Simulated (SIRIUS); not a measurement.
Wanted: the native input for a SIRIUS 7.10.0 run.

| Item | Value |
| --- | --- |
| Task | single point |
| Functional | PBE |
| Potentials or basis | PseudoDojo 0.4.1 PBE standard (scalar relativistic) |
| Cutoff | 1127 eV |
| Density cutoff | 4507 eV |
| k mesh | 9 × 9 × 6 |
| Occupations | fermi-dirac, width 0.05 eV |
| Spin | no spin polarisation |
| Libxc names | ["XC_GGA_X_PBE", "XC_GGA_C_PBE"] |
| Energy tol | 1e-08 Ha |
| Density tol | 1e-06 |
| Mixer | anderson |
| Mixing beta | 0.7 |
| Max scf | 100 |
| Radial cutoff for the potentials' integrals | 6.5 bohr |

AgAu:

```
CELL_PARAMETERS angstrom
3.05738 0.00000 0.00000
0.00000 3.05738 0.00000
0.00000 0.00000 4.29529
ATOMIC_POSITIONS crystal
Ag 0.00861 0.99692 0.99312
Au 0.49402 0.50329 0.49991
```

The cell was built by a generator and needn't be a form met in nature.

The cell isn't the ideal one: atoms moved at random, drawn with an rms of 0.05 Å.

One way to write it, as run:

sirius.json

```json
{
  "control": {
    "processing_unit": "cpu",
    "verbosity": 2,
    "num_bands_to_print": 28,
    "print_forces": true,
    "print_stress": true
  },
  "parameters": {
    "electronic_structure_method": "pseudopotential",
    "xc_functionals": ["XC_GGA_X_PBE", "XC_GGA_C_PBE"],
    "gk_cutoff": 9.1,
    "pw_cutoff": 18.2,
    "ngridk": [9, 9, 6],
    "shiftk": [0, 0, 0],
    "smearing": "fermi_dirac",
    "smearing_width": 0.0018374661,
    "num_bands": 28,
    "num_mag_dims": 0,
    "num_dft_iter": 100,
    "energy_tol": 1e-08,
    "density_tol": 1e-06
  },
  "iterative_solver": {
    "type": "davidson",
    "min_tolerance": 1e-09,
    "tolerance_scale": [0.1, 0.25]
  },
  "mixer": {
    "type": "anderson",
    "beta": 0.7,
    "max_history": 8
  },
  "settings": {
    "tol_ne": 1e-10,
    "pseudo_grid_cutoff": 6.5
  },
  "unit_cell": {
    "lattice_vectors": [
      [5.777611463621, 0.0, 0.0],
      [0.0, 5.777611463621, 0.0],
      [0.0, 0.0, 8.116927357228]
    ],
    "atom_coordinate_units": "lattice",
    "atom_types": ["Ag", "Au"],
    "atom_files": {
      "Au": "Au.json",
      "Ag": "Ag.json"
    },
    "atoms": {
      "Ag": [
        [0.008611, -0.00308, -0.006875]
      ],
      "Au": [
        [0.494016, 0.503287, 0.499911]
      ]
    }
  }
}
```

Potentials or basis: PseudoDojo 0.4.1 PBE standard (scalar relativistic).

The run is started by

```console
$ upf_to_json Au.upf
$ upf_to_json Ag.upf
$ OMP_NUM_THREADS=1 sirius.scf --input=sirius.json --output=out.json --task=0
```

It gave:

```json
{"Pressure": "-9.6 GPa", "Largest force": "0.090 eV/Å", "Band gap on the k mesh": "none (metal or under the smearing width)"}
```

Run time: 7.8 min on 1 thread of Arm Neoverse V1, with other jobs on the host, peak memory 1.9 GiB.
